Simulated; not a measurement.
Here is an unrelaxed guess for HfBrF₃.

```xyz
5
Lattice="4.0555 0.0000 0.0000 0.0000 4.0555 0.0000 0.0000 0.0000 4.3655" Properties=species:S:1:pos:R:3 pbc="T T T"
Hf    2.0277    2.0277    2.2923
Br    0.0000    0.0000    0.0000
F     2.0277    2.0277    4.1512
F     2.0277    0.0000    2.0701
F     0.0000    2.0277    2.0701
```

Level of theory: DFT PBE, scalar-relativistic, plane waves, PAW. Cutoff 420 eV; k points 4×4×4 on the computed 5-atom cell (Γ-centred); Gaussian smearing, width 0.10 eV; no spin polarisation.

The zero of energy is the elements' standard structures at the same level (F₂ as a molecule); no fitted shifts are applied. The references include crystalline Br.

Q: How far from equilibrium is it?

A: The pressure is 12.4 GPa (the mean over three directions, positive in compression), the largest force is 1.43 eV/Å, and the energy is −2.65 eV/atom against the elements. The shortest distance is 1.86 Å.

Q: Is it a good guess?

A: A rough one: relaxing gains about 0.23 eV/atom in 35 ionic steps and ends at −2.879 eV/atom on the finer mesh. The symmetry stays P4mm (No. 99). The volume per atom grows by 14.2 %, from 14.4 to 16.4 Å³. The shortest distance goes from 1.86 Å (Hf–F) to 1.92 Å (Hf–F). The ratio c/a of the conventional cell changes by a factor of 1.34. Conventional cell: a = 3.845 Å, c = 5.548 Å. Around Hf lie 1 F at 1.92 Å, 4 F at 2.16 Å and 4 Br at 3.00 Å; Br has 4 F at 2.79 Å, 4 F at 2.96 Å and 4 Hf at 3.00 Å; around F on a site of symmetry 4mm lie 1 Hf at 1.92 Å and 4 Br at 2.79 Å; 1 more site not described.

The last run used a 6×6×4 mesh (in the run's order of axes) for its 5-atom cell and Gaussian smearing of 0.02 eV. Weakly bound directions are ill-defined at this level, which has no dispersion term. These runs have no spin–orbit coupling, which can matter for Hf. The reference form of Br is held partly by dispersion forces, which this level lacks. The relaxation can't lower the symmetry of the start, and the grade says only how near the guess is to its own end. A structure relaxed within its symmetry needn't be a true minimum.

Wall times with 5 atoms in the input, where recorded: PBE single point, 3.2 s; PBE cell relaxation (2 runs), 76 s to 2 min each. They ran on one thread of Intel Xeon Platinum 8488C (Sapphire Rapids). Launch command: `dft run input.yaml --threads 1 --pin off --max-ram 2560MiB --backend cpu --events-out ev --progress --plain --runs-dir out`. Each time covers all that its run computed. The hosts were shared with other jobs. The program was a development build.
